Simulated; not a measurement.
Input

```yaml
crystal:
  lattice:
    - [0.0, 2.414868056, 2.414868056]
    - [2.414868056, 0.0, 2.414868056]
    - [2.414868056, 2.414868056, 0.0]
  atoms:
    - { symbol: Mn, position: [0.125, 0.125, 0.125] }
    - { symbol: Mn, position: [0.875, 0.875, 0.875] }
hamiltonian:
  xc: lda
  pseudopotentials:
    kind: paw_fr
    paw:
      Mn: "pseudopotentials/Mn.paw"
basis:
  ecutwfc: 420
  fft_grid_basis: typed
kpoints:
  mp_grid: { grid: [11, 11, 11], shift: [0, 0, 0] }
magnetization:
  noncollinear: true
  spin_orbit: true
scf:
  occupations: { method: fermi_dirac, width: 0.1 }
output:
  write_density: true
  write_potential: true
  elf: true
  volumetric_format: npy
```

Terminal output

```
Warning: the record states the generating functional pbe (its physics header spells it `PBE`), which answers neither for hamiltonian.xc's functional nor for the lda family's — results may be inconsistent (PPs are generated against a specific XC)
Engine: dft, x86_64-unknown-linux-gnu
Pseudopotentials: kind: paw_fr
Pseudopotential: Mn, paw_fr, valence charge 15, recommended cutoff 420 eV (normal) 
Functional definition: SPW92
  exchange = slater_x
  correlation = pw_c
non-collinear run that drives no moment, with spin-orbit: no starting moment large enough to seed its density (crystal.atoms[].spin), no starting occupations that ask for one, no magnetisation constraint and no magnetic field, so the semilocal B_xc is pinned to zero
Crystal: 2 atoms, lattice volume = 28.165 Å³
Basis set: ecut = 420 eV, 537 PW (Γ)
Bands: 38, of which v1, the nominal top of the filled ones, is band 30 counted from 1 (29 counted from 0)
Symmetry: 48 space group operations + 48 with time reversal
Magnetic group: BNS 227.129 (UNI 1631), of the structure as read, at distance tolerance 3.0e-5 Å
k-points: 56 of 1331
Projection manifold: j_resolved (fully-relativistic pseudo-atomic orbitals)
Non-local potential: Mn, projectors of the file, l = 0: 3, l = 1: 4, l = 2: 6, l = 3: 2
PAW form: soft (Blöchl's): semilocal exchange-correlation on the pseudo side does not see the compensation charge
PAW frozen core: Mn, regenerated for the run's functional, and the local potential with it (the file was generated under x = pbe(κ = 0.804, μ = 0.2195149727645171), c = pbe(β = 0.06672455060314922))
PAW one-centre angular grid: Mn, 590 points (default); XC on 64 Gauss nodes
Initial density: superposition of atomic densities (chi_scale 0.1, normalization cell)
Initial wavefunctions: pseudopotential atomic-orbital guess
Functional: x = slater, c = lda
SCF iter   1: F=—  HF=-7680.451546 eV  |F-HF|=—  |Δ(HF+E_count)|=         —  Δρ=6.42e-2  dr2=8.73e-1  dr2_m=0.00e0 (ungated)  ethr=3.10e-3  |M|=0.00e0 ∫|m|=0.00e0 μB  |m|>n=0.0e0 m-floor=0.0e0 τ_xc=0.0e0  β_m=0.30  ⟨swp⟩=7.2  Hψ=5014  notcnv=0
spin=Noncollinear: Kerker preconditioning applied to the charge; magnetization (m_x, m_y, m_z) channels mix plain (no charge-response kernel on spin).
SCF iter   2: F=—  HF=-7680.298816 eV  |F-HF|=—  |Δ(HF+E_count)|=   1.53e-1  Δρ=4.95e-2  dr2=5.80e-1  dr2_m=0.00e0 (ungated)  ethr=2.91e-3  |M|=0.00e0 ∫|m|=0.00e0 μB  |m|>n=0.0e0 m-floor=0.0e0 τ_xc=0.0e0  β_m=0.65  ⟨swp⟩=1.0  Hψ=1288  notcnv=0
SCF iter   3: F=—  HF=-7680.043116 eV  |F-HF|=—  |Δ(HF+E_count)|=   2.56e-1  Δρ=9.05e-3  dr2=1.36e-2  dr2_m=0.00e0 (ungated)  ethr=1.93e-3  |M|=0.00e0 ∫|m|=0.00e0 μB  |m|>n=0.0e0 m-floor=0.0e0 τ_xc=0.0e0  β_m=0.65  ⟨swp⟩=2.1  Hψ=1685  notcnv=0
SCF iter   4: F=—  HF=-7680.041471 eV  |F-HF|=—  |Δ(HF+E_count)|=   1.65e-3  Δρ=3.73e-3  dr2=4.13e-3  dr2_m=0.00e0 (ungated)  ethr=4.55e-5  |M|=0.00e0 ∫|m|=0.00e0 μB  |m|>n=0.0e0 m-floor=0.0e0 τ_xc=0.0e0  β_m=0.79  ⟨swp⟩=3.0  Hψ=2179  notcnv=0
SCF iter   5: F=—  HF=-7680.042069 eV  |F-HF|=—  |Δ(HF+E_count)|=   5.98e-4  Δρ=2.93e-3  dr2=1.35e-3  dr2_m=0.00e0 (ungated)  ethr=1.38e-5  |M|=0.00e0 ∫|m|=0.00e0 μB  |m|>n=0.0e0 m-floor=0.0e0 τ_xc=0.0e0  β_m=0.86  ⟨swp⟩=2.0  Hψ=1444  notcnv=0
SCF iter   6: F=—  HF=-7680.041864 eV  |F-HF|=—  |Δ(HF+E_count)|=   2.05e-4  Δρ=4.56e-4  dr2=5.42e-5  dr2_m=0.00e0 (ungated)  ethr=4.49e-6  |M|=0.00e0 ∫|m|=0.00e0 μB  |m|>n=0.0e0 m-floor=0.0e0 τ_xc=0.0e0  β_m=0.93  ⟨swp⟩=2.6  Hψ=1835  notcnv=0
SCF iter   7: F=—  HF=-7680.041861 eV  |F-HF|=—  |Δ(HF+E_count)|=   2.85e-6  Δρ=3.27e-4  dr2=2.41e-5  dr2_m=0.00e0 (ungated)  ethr=1.81e-7  |M|=0.00e0 ∫|m|=0.00e0 μB  |m|>n=0.0e0 m-floor=0.0e0 τ_xc=0.0e0  β_m=0.97  ⟨swp⟩=1.0  Hψ=1066  notcnv=0
SCF iter   8: F=-7680.041857 eV  HF=-7680.041857 eV  |F-HF|=8.82e-9  |Δ(HF+E_count)|=   4.20e-6  Δρ=1.96e-5  dr2=7.21e-8  dr2_m=0.00e0 (ungated)  ethr=3.33e-10  |M|=0.00e0 ∫|m|=0.00e0 μB  |m|>n=0.0e0 m-floor=0.0e0 τ_xc=0.0e0  ⟨swp⟩=3.2  Hψ=4102  notcnv=0
SCF 1 converged in 8 iterations: F = -7680.041857 eV  dr2 = 7.21e-8
SCF converged after 8 iterations
Magnetization: |M| = 0.0000 μB,  M = (+0.0000, +0.0000, +0.0000) μB
Absolute magnetization: 0.0000 μB (∫|m|)
  site 0: m = (+0.0000, +0.0000, +0.0000) μB, |m| = 0.0000 μB  (R = 0.86 Å)
  site 1: m = (+0.0000, +0.0000, +0.0000) μB, |m| = 0.0000 μB  (R = 0.86 Å)
Free energy (F): -7680.041857 eV
Harris-Foulkes:  -7680.041857 eV  (|F-HF|=8.82e-9)
Internal energy: -7679.976285 eV  (E = F + TS)
E sigma→0 (E₀):  -7680.009071 eV
Entropy (-TS):   -0.065572 eV (-32.786 meV/atom)
Fermi energy:    13.981399 eV
--- Per-component energies (eV) ---
  E_band       = -485.507294
  E_kinetic    = 623.032353
  E_local      = -4228.907638  (includes V_loc(G=0)·N_el)
  E_nonlocal   = 491.280615
  E_hartree    = 1760.906241
  E_xc         = -228.380660
  E_vxc        = -293.947263  (∫ρ·V_xc dr)
  E_paw        = -2485.065500  (= ΣΔE_a)
  E_vpaw       = -598.762809  (= ΣTr[D̂ρ^β])
  E_aug_tail   = -0.000021  (compensation charges beyond the density's cutoff)
  E_ewald      = -3613.612746
  E_core_change = 0.771069  (= ΣΔE_core)
  E_smearing   = -0.065572  (= −TS)
  E_closure    = 0.000000  (closes the sum)
  Σ components = -7680.041857   (vs F -7680.041857, Δ=0.00e0)
--- Band table (eV; the first three rows and the last of 56) ---
  k-point 0: bands = ["-64.3379", "-64.3379", "-63.6899", "-63.6899", "-34.4809", "-34.4809", "-33.6291", "-33.6291", "-33.2380", "-33.2380", "-33.2380", "-33.2380", "-32.3345", "-32.3345", "-32.3345", "-32.3345", "7.6350", "7.6350", "11.5778", "11.5778", "11.5778", "11.5778", "12.1350", "12.1350", "12.1350", "12.1350", "12.1630", "12.1630", "14.4211", "14.4211", "14.4211", "14.4211", "14.4483", "14.4483", "16.4589", "16.4589", "16.4589", "16.4589"]
  k-point 1: bands = ["-64.3282", "-64.3282", "-63.6998", "-63.6998", "-34.4761", "-34.4761", "-33.6792", "-33.6792", "-33.2477", "-33.2477", "-33.1841", "-33.1841", "-32.3444", "-32.3444", "-32.3246", "-32.3246", "7.8132", "7.8132", "11.4958", "11.4958", "11.4991", "11.4991", "12.1518", "12.1518", "12.2683", "12.2683", "12.2881", "12.2881", "14.3054", "14.3054", "14.4052", "14.4052", "14.4214", "14.4214", "16.4573", "16.4573", "16.4581", "16.4581"]
  k-point 2: bands = ["-64.3005", "-64.3005", "-63.7280", "-63.7280", "-34.4619", "-34.4619", "-33.7818", "-33.7818", "-33.2728", "-33.2728", "-33.0699", "-33.0699", "-32.3734", "-32.3734", "-32.2991", "-32.2991", "8.3287", "8.3287", "11.3996", "11.3996", "11.4071", "11.4071", "12.1986", "12.1986", "12.4673", "12.4673", "12.4896", "12.4896", "13.9615", "13.9615", "14.4114", "14.4114", "14.4180", "14.4180", "16.4424", "16.4424", "16.4442", "16.4442"]
  k-point 55: bands = ["-64.0455", "-64.0455", "-63.9851", "-63.9851", "-34.3387", "-34.3387", "-34.1716", "-34.1716", "-33.2621", "-33.2621", "-32.7878", "-32.7878", "-32.5123", "-32.5123", "-32.1992", "-32.1992", "10.5231", "10.5231", "10.6652", "10.6652", "12.4188", "12.4188", "12.7170", "12.7170", "13.0921", "13.0921", "13.4039", "13.4039", "13.6400", "13.6400", "13.8128", "13.8128", "16.6443", "16.6443", "16.6874", "16.6874", "17.4654", "17.4654"]
```

The run behind this (2 atoms in its input) took 6.3 s on 2 threads (processor not recorded). The program was a development build.
